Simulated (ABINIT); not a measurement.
Set up this calculation in ABINIT 10.8.3 (patched build), as the native input.

- Task: single point
- Functional: PBE
- Potentials or basis: JTH PAW PBE v2.0
- Cutoff: 544 eV
- k mesh: 6 × 6 × 7
- Occupations: fermi-dirac, width 0.05 eV
- Spin: no spin polarisation
- Fine-grid cutoff: 1088.46 eV

The structure of HfS2 lies in POSCAR:

```
HfS2
1.0
    4.8601500000      0.0000000000      0.0000000000
    0.0000000000      4.8601500000      0.0000000000
    0.0000000000      0.0000000000      3.8299500000
Hf S
1 2
Direct
    0.0000000000      0.0000000000      0.0000000000  Hf
    0.5000000000      0.0000000000      0.0000000000  S
    0.0000000000      0.5000000000      0.0000000000  S
```

The cell was built by a generator and needn't be a form met in nature.

One way to write it, as run:

run.abi

```
pp_dirpath "./"
pseudos "Hf.GGA_PBE-JTH.xml, S.GGA_PBE-JTH.xml"

structure "poscar:POSCAR"
natom 3

ecut 544.227725 eV
pawecutdg 40.0
pawxcdev 0

kptopt 1
ngkpt 6 6 7
nshiftk 1
shiftk 0.0 0.0 0.0

ixc 11

nband 16
occopt 3
tsmear 0.05 eV

nstep 100
tolvrs 1.0e-9

iomode 3
prtwf 0
prteig 0
prtebands 0
enunit 1
prtden 1
prtvha 1
prtvclmb 1
prtpot 1
```

Potentials or basis: JTH PAW PBE v2.0.

Run with:

```console
$ abinit run.abi > log 2>&1
```

Results of the run:

The pressure is -0.1 GPa and the band gap on the k mesh is none (metal or under the smearing width). The valence electrons inside the program's atomic spheres are Hf 9.41; S 3.58.

Caveat: this functional lacks dispersion, which binds the layers, so the pressure and a relaxed spacing across them are unreliable.

Run time: 80 s on 1 thread of Intel(R) Xeon(R) Processor @ 2.70GHz, with other jobs on the host, peak memory 0.18 GiB.
